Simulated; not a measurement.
All numbers below come from DFT PBE, scalar-relativistic, plane waves, PAW. Cutoff 420 eV, Γ-centred meshes of about 0.25 Å⁻¹ or finer for metals and 0.3 Å⁻¹ for insulators (2π included), Gaussian smearing. No spin polarisation.

Relaxed forms of Au2S3:

Cell 1. Space group Fmm2 (No. 42), orthorhombic, a = 7.334 Å, b = 11.859 Å, c = 6.115 Å. S on a site of symmetry mm2 is surrounded by 2 S at 2.11 Å; S on a site of symmetry m is surrounded by 1 S at 2.11 Å and 2 Au at 2.33 Å; around Au lie 2 S at 2.33 Å.

Cell 2. Space group R-3m (No. 166), trigonal, a = 3.742 Å, c = 22.671 Å. S on a site of symmetry -3m has 6 Au at 2.66 Å; S on a site of symmetry 3m is surrounded by 3 Au at 2.50 Å and 3 S at 2.90 Å; Au has 3 S at 2.50 Å and 3 S at 2.66 Å.

Task: How do gap and energy differ between these forms?

Result: Gaps on the mesh: 0.88 eV for cell 1, none for cell 2. Lowest in energy is cell 1; cell 2 lies 205 meV/atom higher. The lowest form also has the widest gap. Counting S atoms around Au (those within 1.25 times the shortest such distance or 1.15 times the sum of covalent radii): cell 1 (Fmm2, 26.6 Å³/atom) has Au 2 and S–S units of three or more atoms (shortest 2.11 Å); cell 2 (tetradymite type, R-3m, 18.3 Å³/atom) has Au 6.

Gaps are read on each cell's k mesh and can be smaller between its points; Kohn–Sham gaps at this level usually fall short of measured ones, and a small gap can close altogether. No dispersion correction is applied, so the spacing and binding between layers, chains or molecules are poorly described (R-3m), and this can change margins and order among such cells. These runs have no spin–orbit coupling, which can matter for Au. Trial moments fell under 0.15 μB along the way in R-3m; another start might hold them. With atoms moved at random, cell 1 came back. Cell 2 had no clear such test and can be a saddle point. Some types were kept out of the candidates beforehand, so the set may lack a known form.

Wall times, where recorded: PBE single point (2 runs, 5 atoms), 21 s each on one thread; PBE cell relaxation (2 runs, 5 atoms), 83 s to 3.4 min each on one thread; PBE phonon run, 18 min on 3 threads. They ran on Arm Neoverse V1. Launch command of the longest: `dft run input.yaml --threads 3 --pin off --max-ram 7680MiB --backend cpu --events-out ev --progress --plain --runs-dir out`. The times give a sense of scale, and aren't a controlled comparison. The hosts were shared with other jobs. The program was a development build.
